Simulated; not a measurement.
This is a relaxation of cell and atoms with the program on AlBAs2, ordered on the zincblende lattice (R3m) with 8 atoms a cell; the level of theory is r2SCAN. The starting cell comes from a relaxation with PBE.

```yaml
crystal:
  lattice:
    - [1.8582295966, 1.0728493578, 12.4203362941]
    - [-1.8582295966, 1.0728493578, 12.4203362941]
    - [0.0, -2.1456987156, 12.4203362941]
  atoms:
    - { symbol: B, position: [0.9959862078, -0.0040137922, -0.0040137922] }
    - { symbol: B, position: [0.2561085262, 0.2561085262, 0.2561085262] }
    - { symbol: Al, position: [0.5051237556, 0.5051237556, 0.5051237556] }
    - { symbol: Al, position: [0.7456577463, 0.7456577463, 0.7456577463] }
    - { symbol: As, position: [0.3118991837, 0.3118991837, 0.3118991837] }
    - { symbol: As, position: [0.5718712318, 0.5718712318, 0.5718712318] }
    - { symbol: As, position: [0.8113356739, 0.8113356739, 0.8113356739] }
    - { symbol: As, position: [0.0520176746, 0.0520176746, 0.0520176746] }
kpoints:
  mp_grid: { grid: [8, 8, 8] }
hamiltonian:
  xc: r2scan
scf:
  occupations: { method: fermi_dirac, width: 0.02 }
relax:
  f_tol: 0.005
  cell: {}
```

Some lines of the output have been replaced by numbered gaps.
```
Functional definition: r2SCAN
  parameter k0 = 0.174
  parameter k1 = 0.065
  parameter a1 = 4.9479
  exchange = r2scan_x(k0 = k0, k1 = k1, a1 = a1)
  correlation = r2scan_c
Crystal: 8 atoms, lattice volume = 148.567 Å³
Basis set: ecut = 500 eV, 3771 PW (Γ), FFT grids on a1−a3, a2−a3, a3
[1]
Symmetry: 6 space group operations
Space group: R3m (ITA 160)
k-points: 65 of 512 (time reversal used)
relax step 1: F+E_penalty+E_count = -20853.31827811 eV  max|allowed force component| = 1.476e-1 eV/Å  Δτ_max = 0.0000 Å  P = -1.907 GPa  Ω = 148.567 Å³
--- Relaxed structure (5 steps of the walk, 4 accepted, 1 SCFs on fresh bases) ---
[2]
```

Q: What stood in the gaps? They hold the relaxed structure, the band count.

A:
```
[1]
Bands: 44, of which v1, the nominal top of the filled ones, is band 36 counted from 1 (35 counted from 0)
[2]
  F+E_penalty+E_count = -20853.33783909 eV   max|allowed force component| = 2.756e-3 eV/Å
  cell:  # Å, volume = 145.6780 Å³
    - [1.847443, 1.066622, 12.321430]
    - [-1.847443, 1.066622, 12.321430]
    - [0.000000, -2.133244, 12.321430]
  atoms:
    - { symbol: B, position: [0.996114, -0.003886, -0.003886] }
    - { symbol: B, position: [0.256000, 0.256000, 0.256000] }
    - { symbol: Al, position: [0.504930, 0.504930, 0.504930] }
    - { symbol: Al, position: [0.745745, 0.745745, 0.745745] }
    - { symbol: As, position: [0.311906, 0.311906, 0.311906] }
    - { symbol: As, position: [0.571592, 0.571592, 0.571592] }
    - { symbol: As, position: [0.811372, 0.811372, 0.811372] }
    - { symbol: As, position: [0.052341, 0.052341, 0.052341] }
```
The trailing digits, and the zero of the energies, depend on the potentials and thresholds.

Command: `dft run input.yaml --threads 4 --pin off --max-ram 6451MiB --backend cpu --events-out ev --progress --plain --runs-dir out`. It took 3 min on 4 threads of Intel(R) Xeon(R) Processor @ 2.50GHz (Skylake/Cascade Lake), on a shared host, load about 0.9 per core; peak host memory 1 GiB.

The calculation is spin-unpolarised, and the structure need not be a phase that has been made.

The runs are scalar-relativistic, without spin-orbit coupling.
